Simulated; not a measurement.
How far is this Ta2CN from the hull?

Theory: DFT PBE, scalar-relativistic, plane waves, PAW. Settings: cutoff 420 eV, Γ-centred meshes spaced at most about 0.3 Å⁻¹, and about 0.25 Å⁻¹ or finer for metals (2π included), Gaussian smearing. No spin polarisation.

The zero of energy is the elements' standard structures at the same level (N₂ as a molecule); no fitted shifts are applied.

Temperature and zero-point effects are left out. Spin–orbit coupling, which can matter for Ta, is left out. The reference form of C is held partly by dispersion forces, which this level lacks.

The competitors are the elements and 15 reference phases of this chemical system (from databases or known types, among them C2N3, C3N4, CN, Ta2C, Ta2CN, Ta2N, Ta3C2, Ta3N), relaxed at the same level; other known phases may be missing.

The candidate was reached from: NaLi2N type (P6/mmm).

```
CELL_PARAMETERS angstrom
4.97798 0.00000 0.00000
-2.48899 4.31106 0.00000
0.00000 0.00000 2.59894
ATOMIC_POSITIONS crystal
Ta 0.33333 0.66667 0.00000
Ta 0.66667 0.33333 0.00000
C 0.00000 0.00000 0.50000
N 0.00000 0.00000 0.00000
```

Problem. Into what would it decompose?

Solution. Its formation energy is 1.899 eV/atom. The lowest competing mixture at this composition is this:

```json
{"phase": "TaC", "space group": "Fm-3m (No. 225)", "source": "COD", "share of atoms": "0.5000", "ΔE_f (eV/atom)": "-0.598"}
{"phase": "TaN", "space group": "P-62m (No. 189)", "source": "Materials Project", "share of atoms": "0.5000", "ΔE_f (eV/atom)": "-1.164"}
```

The mixture lies at -0.881 eV/atom, and the candidate lies 2.78 eV/atom above it. The candidate matches no cell in the subsets of the Crystallography Open Database and the Materials Project at hand. The margin is far too high for a likely synthesis.
